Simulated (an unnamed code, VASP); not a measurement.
Al: VASP beside the unnamed code

```xyz
18
Lattice="5.7276 0.0000 0.0000 4.2957 7.4403 0.0000 0.0000 0.0000 17.6765" Properties=species:S:1:pos:R:3 pbc="T T T"
Al    1.4319    0.8267    1.0000
Al    4.2957    0.8267    1.0000
Al    2.8638    3.3068    1.0000
Al    5.7276    3.3068    1.0000
Al    4.2957    5.7869    1.0000
Al    7.1595    5.7869    1.0000
Al    0.0000    1.6534    3.3383
Al    2.8638    1.6534    3.3383
Al    1.4319    4.1335    3.3383
Al    4.2957    4.1335    3.3383
Al    2.8638    6.6136    3.3383
Al    5.7276    6.6136    3.3383
Al    0.0000    0.0000    5.6765
Al    2.8638    0.0000    5.6765
Al    1.4319    2.4801    5.6765
Al    4.2957    2.4801    5.6765
Al    2.8638    4.9602    5.6765
Al    5.7276    4.9602    5.6765
```

Alike in both runs: functional PBE; dispersion D3(BJ); k mesh 3 × 2 × 1; occupations fermi-dirac, width 0.05 eV; no spin polarisation.

The unnamed code relaxed the structure, and its values are those at the end. VASP's run is a single point on that final structure, the one shown.

|  | VASP | unnamed code |
| --- | --- | --- |
| version | VASP 6.6.1 | unnamed code |
| potentials or method | VASP PAW PBE potentials, release 64 (Al) | scalar-relativistic, plane waves, PAW |
| plane-wave cutoff (eV) | 520 | 420 |
| valence electrons in the cell | 54 | 54 |

```csv
,VASP,unnamed code,unnamed code less VASP
rms of the force components (eV/Å),0.004,0.004,0.0000
dispersion energy (meV/atom),-227.3,-227.4,-0.03
```

With one functional, cell and mesh, what is left measures potentials, basis and numerics. The unnamed code warned: «symmetry_narrowed_by_constraints».

Caveats: the k mesh is coarse (spacing up to 0.42 Å⁻¹), so the values aren't converged.

How long it took:

|  | VASP | unnamed code |
| --- | --- | --- |
| wall time | not given | 18 s |
| run on | 1 core | 1 thread |
| processor | AMD EPYC 7R13 (Zen 3) | Arm Neoverse V2 |
| launch command | `mpirun -np 1 vasp_std > vasp.out` | `dft run input.yaml --threads 1 --pin off --max-ram 3072MiB --backend cpu --events-out ev --progress --plain --runs-dir out` |

Each run was timed once on a shared host, so it is rough. The unnamed code's time covers its whole relaxation, of 2 steps. The unnamed code was a development build.
